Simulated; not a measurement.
A run on ZrTiO4 on the sites of tetragonal HfO2 (relaxed group P-4m2) left the output below. The starting cell comes from a relaxation with PBE.

The cell given to it:
```xyz
6
Lattice="3.5129 0.0000 0.0000 0.0000 3.5129 0.0000 0.0000 0.0000 5.2816" Properties=species:S:1:pos:R:3 pbc="T T T"
Ti    1.7564    1.7564    2.6408
Zr    0.0000    0.0000    0.0000
O     1.7564    0.0000    3.5085
O     0.0000    1.7564    4.2898
O     0.0000    1.7564    1.7732
O     1.7564    0.0000    0.9918
```

Abridged output:
```
Pseudopotential: Ti, paw, valence charge 12, recommended cutoff 500 eV (meta_gga)
Pseudopotential: Zr, paw, valence charge 12, recommended cutoff 500 eV (meta_gga)
Pseudopotential: O, paw, valence charge 6, recommended cutoff 500 eV (meta_gga)
Functional definition: r2SCAN
Crystal: 6 atoms, lattice volume = 65.176 Å³
Basis set: ecut = 500 eV, 1675 PW (Γ)
Bands: 30, of which v1, the nominal top of the filled ones, is band 24 counted from 1 (23 counted from 0)
Symmetry: 8 space group operations
Space group: P-4m2 (ITA 115)
k-points: 30 of 144 (time reversal used)
preconditioner: auto → Resta (q_TF=auto, 2.593 Å⁻¹)  ε∞=5.0  [insulator: Δε(μ)=3.314 eV  σ=0.020 eV  ℏωp=28.4 eV]
SCF 1 converged in 9 iterations: F = -8983.728599 eV  dr2 = 4.97e-8
relax step 1: F+E_penalty+E_count = -8983.72859868 eV  max|allowed force component| = 5.386e-2 eV/Å  Δτ_max = 0.0000 Å  P = -4.706 GPa  Ω = 65.176 Å³
SCF 2 converged in 7 iterations: F = -8983.751958 eV  dr2 = 1.13e-7
relax step 2: F+E_penalty+E_count = -8983.75195823 eV  max|allowed force component| = 1.385e-1 eV/Å  Δτ_max = 0.0119 Å  P = +0.225 GPa  Ω = 63.612 Å³
SCF 3 converged in 5 iterations: F = -8983.753114 eV  dr2 = 3.37e-7
relax step 3: F+E_penalty+E_count = -8983.75311448 eV  max|allowed force component| = 4.974e-2 eV/Å  Δτ_max = 0.0082 Å  P = +0.206 GPa  Ω = 63.528 Å³
SCF 4 converged in 5 iterations: F = -8983.753485 eV  dr2 = 1.12e-7
relax step 4: F+E_penalty+E_count = -8983.75348503 eV  max|allowed force component| = 3.721e-2 eV/Å  Δτ_max = 0.0030 Å  P = +0.117 GPa  Ω = 63.494 Å³
SCF 5 converged in 6 iterations: F = -8983.753688 eV  dr2 = 5.86e-8
relax step 5: F+E_penalty+E_count = -8983.75368843 eV  max|allowed force component| = 1.084e-2 eV/Å  Δτ_max = 0.0057 Å  P = -0.007 GPa  Ω = 63.449 Å³
SCF 6 converged in 4 iterations: F = -8983.753702 eV  dr2 = 1.80e-8
relax step 6: F+E_penalty+E_count = -8983.75370240 eV  max|allowed force component| = 7.776e-4 eV/Å  Δτ_max = 0.0007 Å  P = -0.003 GPa  Ω = 63.450 Å³
SCF 7 converged in 6 iterations: F = -8983.752311 eV  dr2 = 4.31e-11
relax step 7: F+E_penalty+E_count = -8983.75231071 eV  max|allowed force component| = 8.025e-4 eV/Å  Δτ_max = 0.0000 Å  P = +0.012 GPa  Ω = 63.450 Å³  (SCF on a basis re-selected at this cell)
Free energy (F): -8983.752311 eV
Fermi energy:    11.616499 eV
--- Per-component energies (eV) ---
  E_band       = -284.284529
  E_kinetic    = 1315.592700
  E_local      = -2586.579692
  E_nonlocal   = 266.698453
  E_hartree    = 923.173530
  E_xc         = -547.186023
  E_vxc        = -773.219449
  E_paw        = -4663.302580
  E_vpaw       = -401.843169
  E_vtau       = 48.715412
  E_ewald      = -3691.606909
  E_core_change = -0.545962
--- Stress (GPa, compression-positive) ---
       -0.004847       0.000000       0.000000
        0.000000      -0.004847       0.000000
        0.000000       0.000000       0.047056
  P = ⅓ Tr σ = 0.0125 GPa (0.125 kbar)
--- Relaxed structure (6 steps of the walk, 6 accepted, 1 SCFs on fresh bases) ---
  F+E_penalty+E_count = -8983.75231071 eV   max|allowed force component| = 8.025e-4 eV/Å
  cell:  # Å, volume = 63.4502 Å³
    - [3.490435, 0.000000, 0.000000]
    - [0.000000, 3.490435, 0.000000]
    - [0.000000, 0.000000, 5.208034]
  atoms:
    - { symbol: Ti, position: [0.500000, 0.500000, 0.500000] }
    - { symbol: Zr, position: [0.000000, 0.000000, 0.000000] }
    - { symbol: O, position: [0.500000, 0.000000, 0.668035] }
    - { symbol: O, position: [0.000000, 0.500000, 0.808036] }
    - { symbol: O, position: [0.000000, 0.500000, 0.331965] }
    - { symbol: O, position: [0.500000, 0.000000, 0.191964] }
```

Task: What input produced it? Give the YAML.

Result:
```yaml
crystal:
  # lattice and atoms as above
kpoints:
  mp_grid: { grid: [6, 6, 4] }
hamiltonian:
  xc: r2scan
scf:
  occupations: { method: fermi_dirac, width: 0.02 }
relax:
  f_tol: 0.005
  cell: {}
```
The term E_vtau belongs to a meta-GGA, which reads the kinetic-energy density. The relax steps with a changing cell volume need the relax block with cell. Keys that aren't typed take their defaults; thresholds and the kind of smearing can't be read off these lines.

Run as `dft run input.yaml --threads 4 --pin off --max-ram 6451MiB --backend cpu --events-out ev --progress --plain --runs-dir out`. Wall time 21 s on 4 threads of Arm Neoverse V2, on a shared host, load about 0.9 per core; peak host memory 0.49 GiB.

(Calculated; spin-unpolarised; the phase may be known or hypothetical.)
